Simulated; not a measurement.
Theory: DFT PBE, scalar-relativistic, plane waves, PAW. Settings: cutoff 420 eV, Γ-centred meshes spaced at most about 0.3 Å⁻¹, and about 0.25 Å⁻¹ or finer for metals (2π included), Gaussian smearing. No spin polarisation.

These are static total energies at zero pressure.

**Question.** Which of these relaxed structures of BF is the lowest in energy?
1.

```
B F
1.0
     3.13574    0.00000    0.00000
     0.00000    3.54988    4.51027
     0.00000   -3.54988    4.51027
B F
4 4
Direct
  0.50000 0.76880 0.36365
  0.50000 0.36365 0.76880
  0.00000 0.89837 0.32960
  0.00000 0.32960 0.89837
  0.00000 0.48363 0.06015
  0.00000 0.06015 0.48363
  0.50000 0.51079 0.51079
  0.00000 0.05714 0.05714
```

2.

```
B F
1.0
     3.02845   -3.70721    0.00000
     3.02845    3.70721    0.00000
     0.00000    0.00000    2.79438
B F
2 2
Direct
  0.56654 0.43346 0.25000
  0.43346 0.56654 0.75000
  0.25476 0.74525 0.75000
  0.74525 0.25476 0.25000
```

**Answer.** 2. The other, cell 1, lies 188 meV/atom higher. Forms: cell 2 Cmcm; cell 1 Amm2. Counting F atoms around B (those within 1.25 times the shortest such distance or 1.15 times the sum of covalent radii; a plus sign parts nearer from farther groups; a slash parts the counts of unlike sites): cell 2 has B 1; cell 1 has B 1/1+1. Cell 2 and cell 1 both hold B–B chains. Origin: cell 1, invented; cell 2, invented, then shaken at random and relaxed again. The lowest form computed isn't among them: it has space group Cmme (No. 67), 12.1 Å³/atom and lies 92 meV/atom below the best shown.

No dispersion correction is applied, so the spacing and binding between layers, chains or molecules are poorly described (Cmcm, Amm2), and this can change margins and order among such cells. Cells relaxed within their symmetry can be saddle points. Some structure types and database cells were kept out of the candidates from the start, so a known form may be missing.
